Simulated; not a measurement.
## Mo₅Rh, before and after

This trial cell of Mo₅Rh was written down by chemical analogy (P-3m1, No. 164). Its size is a guess.

POSCAR.start

```
Mo Rh
1.0
     4.52600    0.00000    0.00000
    -2.26300    3.91963    0.00000
     0.00000    0.00000    5.54300
Mo Rh
5 1
Cartesian
  0.0000 0.0000 2.7715
  0.0000 2.6131 1.8476
  0.0000 2.6131 4.6191
  2.2630 1.3065 3.6954
  2.2630 1.3065 0.9239
  0.0000 0.0000 0.0000
```

Level of theory: DFT PBE, scalar-relativistic, plane waves, PAW. Cutoff 420 eV, Gaussian smearing, Γ-centred meshes. Cell and atoms relax first on a coarse mesh, the cell is then made exact in the group found at 0.06 to 0.08 Å, and last on a converged mesh; the steps can't lower the symmetry of their start. A test start found moments, so the last steps have collinear spin.

POSCAR.end

```
Mo Rh
1.0
     4.44512    0.00000    0.00000
    -2.22256    3.84959    0.00000
     0.00000    0.00000    5.45956
Mo Rh
5 1
Direct
  0.00000 0.00000 0.50000
  0.33333 0.66667 0.32592
  0.33333 0.66667 0.81801
  0.66667 0.33333 0.67408
  0.66667 0.33333 0.18199
  0.00000 0.00000 0.00000
```

The symmetry stays P-3m1 (No. 164). The volume per atom shrinks by 5.0 %, from 16.4 to 15.6 Å³. The shortest distance goes from 2.77 Å (Mo–Rh and Mo–Mo) to 2.68 Å (Mo–Mo).

| Item | Value |
| --- | --- |
| Volume per atom | 15.57 Å³ |
| Density | 10.36 g/cm³ |
| Formation energy | +0.11 eV/atom |
| Gap on the 12×12×6 mesh of the 6-atom cell | 0 eV (a metal) |
| Net moment per atom | 0.14 μB |
| Moment by site | Mo 0.2 (×2); Rh 0.3 μB |

Energies over the elements count from the elements' standard structures at the same level, with no fitted energy shifts. A positive value: parting into the elements would lower its energy.

The last run used collinear spin and Gaussian smearing of 0.10 eV. The magnetic state reached may not be the lowest. Symmetry constrained the relaxation, so the result can be a saddle point. Another cell of the same search, in P4/nmm, lies 103 meV/atom lower, so this cell isn't the stable form at this level. Site moments count only spheres around the atoms; the net moment includes the space between them.

Wall times, where recorded: PBE single point (6 atoms), 29 s; PBE cell relaxation (3 runs, 6 to 12 atoms), 17 s to 6.7 min each. They ran on one thread of Intel Xeon Platinum 8259CL (Skylake/Cascade Lake). Launch command: `dft run input.yaml --threads 1 --pin off --max-ram 2560MiB --backend cpu --events-out ev --progress --plain --runs-dir out`. This isn't a like-for-like benchmark. The hosts were shared, and the program was a development build.
